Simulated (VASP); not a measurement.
# BN: NMR shieldings and orbital susceptibility, 5 variants

BN, F-43m (no. 216), 2 atoms in the cell. PBE, GIPAW shieldings; PAW potentials N, B (PBE set).

| Cell | Shielding of B (ppm) | Shielding of N (ppm) | Orbital susceptibility (1e-6 cm³ per mole of cells) | Time (s) |
|---|---|---|---|---|
| volume = 0.94 | 97.3 | 215.1 | -10.0 | 64 |
| volume = 0.97 | 95.7 | 208.6 | -10.1 | 71 |
| as given | 94.1 | 202.0 | -10.2 | 71 |
| volume = 1.03 | 92.5 | 195.4 | -10.3 | 72 |
| volume = 1.06 | 90.9 | 188.7 | -10.4 | 77 |

Limits: rows 1, 2, 3: the pGv and vGv forms of the susceptibility differ by more than 5 %, and the shieldings take over part of that uncertainty through the G = 0 term.

## Input of the first row

INCAR:
```
SYSTEM = BN
GGA = PE
PREC = Accurate
ENCUT = 650
EDIFF = 1E-8
LREAL = .False.
LASPH = .True.
ALGO = Normal
NELM = 120
LWAVE = .False.
LCHARG = .False.
LCHIMAG = .True.
LNMR_SYM_RED = .True.
NLSPLINE = .True.
ISMEAR = 0
SIGMA = 0.01
KPAR = 2
```

KPOINTS:
```
k-points
0
Gamma
  11 11 11
```

POSCAR:
```
BN
1.0
    0.0000000000      1.7759905947      1.7759905947
    1.7759905947      0.0000000000      1.7759905947
    1.7759905947      1.7759905947      0.0000000000
N B
1 1
Direct
    0.2500000000      0.2500000000      0.2500000000
    0.0000000000      0.0000000000      0.0000000000
```

Commands:
```
cat potpaw_PBE.64/N/POTCAR potpaw_PBE.64/B/POTCAR > POTCAR
mpirun -np 2 vasp_std > vasp.out
```

VASP 6.6.1 took 64 s on 2 cores (AMD EPYC 9R45 (Zen 5)), a shared host.
